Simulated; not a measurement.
V₂N and its competing phases

These are results of an electronic-structure code, DFT PBE, scalar-relativistic, plane waves, PAW, not measurements. Settings: cutoff 420 eV, Γ-centred meshes spaced at most about 0.3 Å⁻¹, and about 0.25 Å⁻¹ or finer for metals (2π included), Gaussian smearing. No spin polarisation.

The zero of energy is the elements' standard structures at the same level (N₂ as a molecule); no fitted shifts are applied.

Temperature and zero-point effects are left out. A magnetic state wasn't ruled out in cells without spin, among them P-3m1.

The competitors are the elements and 7 reference phases of this chemical system (from databases or known types: V2N, V2N3, V3N4, V4N3, V8N, VN, VN2), relaxed at the same level; other known phases may be missing.

The candidate was reached from: a relaxed cell, shaken at random and relaxed again.

```cif
data_structure
_symmetry_space_group_name_H-M 'P 1'
_symmetry_Int_Tables_number 1
_cell_length_a 2.8818
_cell_length_b 2.8818
_cell_length_c 4.4219
_cell_angle_alpha 90.000
_cell_angle_beta 90.000
_cell_angle_gamma 120.000
_cell_volume 31.80
loop_
_atom_site_label
_atom_site_type_symbol
_atom_site_fract_x
_atom_site_fract_y
_atom_site_fract_z
_atom_site_occupancy
V1 V 0.66667 0.33333 0.24929 1
V2 V 0.33333 0.66667 0.75071 1
N1 N 0.00000 0.00000 0.00000 1
```

Question: Is it stable, and against what?

Answer: Not the lowest form: another structure of the same formula lies lower. Its formation energy is -0.909 eV/atom. The lowest competing phase at this composition is this:

| phase | space group | source | share of atoms | ΔE_f (eV/atom) |
| --- | --- | --- | --- | --- |
| V2N | P-31m (No. 162) | Materials Project | 1.0000 | -0.973 |

The candidate lies 64 meV/atom above this phase. The candidate matches no cell in the subsets of the Crystallography Open Database and the Materials Project at hand. It is metastable at best. Whether it is a true minimum wasn't tested by phonons. It has the anti-cadmium iodide type.
